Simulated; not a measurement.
# KMgBr$_{3}$, a known structure type with other elements, at an estimated volume

```yaml
crystal:
  lattice:
    - [4.83883, 0.02273, -0.00167]
    - [0.02273, 4.77423, 0.01817]
    - [-0.00167, 0.01817, 4.77497]
  atoms:
    - { symbol: K, position: [0.50848, 0.52345, 0.49424] }
    - { symbol: Mg, position: [0.00857, 0.00461, 0.98106] }
    - { symbol: Br, position: [0.49286, 0.98809, 0.99269] }
    - { symbol: Br, position: [0.98199, 0.50360, 0.99302] }
    - { symbol: Br, position: [0.99577, 0.99699, 0.48340] }
```

The numbers come from plane-wave PAW DFT: r2SCAN, no spin polarisation, 500 eV, 4×4×4 (shifted by 0, 0.5, 0.5 steps) k points, cold occupations (width 0.0759 eV). Nothing was relaxed.

Task: Describe some of the short contacts.

Result: Mg–Br at 2.34 Å: least valence density 0.28 e/Å³ and ELF 0.08 there, a closed-shell (ionic or weak) contact. K–Br at 3.25 Å: least valence density 0.08 e/Å³ and ELF 0.03 there, a closed-shell (ionic or weak) contact. Both are smooth PAW fields, read partly inside the augmentation spheres.

Task: What does the stress say?

Result: The pressure is 17.2 GPa (compression positive), so with the atoms held at these fractions the cell would first expand; the forces are large, so a full relaxation may end otherwise. The principal stresses 16.4, 17.4, 17.9 GPa differ, so its shape would change too.

Task: How is the charge shared?

Result: Bader charges in e: K +0.84, Mg +1.70, Br -0.85. In the mean Mg gives up most and Br takes most.

Task: Which orbitals make up the band edges?

Result: Within 0.7 eV of the edges, the states project mainly on Br p (99 %) below the gap and on Mg s (45 %) and K s (32 %) above it.

Task: Metal or insulator? Give the gap.

Result: The gap on the k mesh is 4.83 eV; the mesh may miss the band edges, so the true gap of this level can be smaller.

Origin: a known structure type with other elements, at an estimated volume, so it need not be a known compound. Caveats: an odd or shifted mesh can miss the band edges, so this level's true gap may be smaller; atoms or cell far from equilibrium.

Run time: the run behind this (5 atoms in its input) needed 50 s (wall time) on one thread (processor not recorded). The program was a development build.
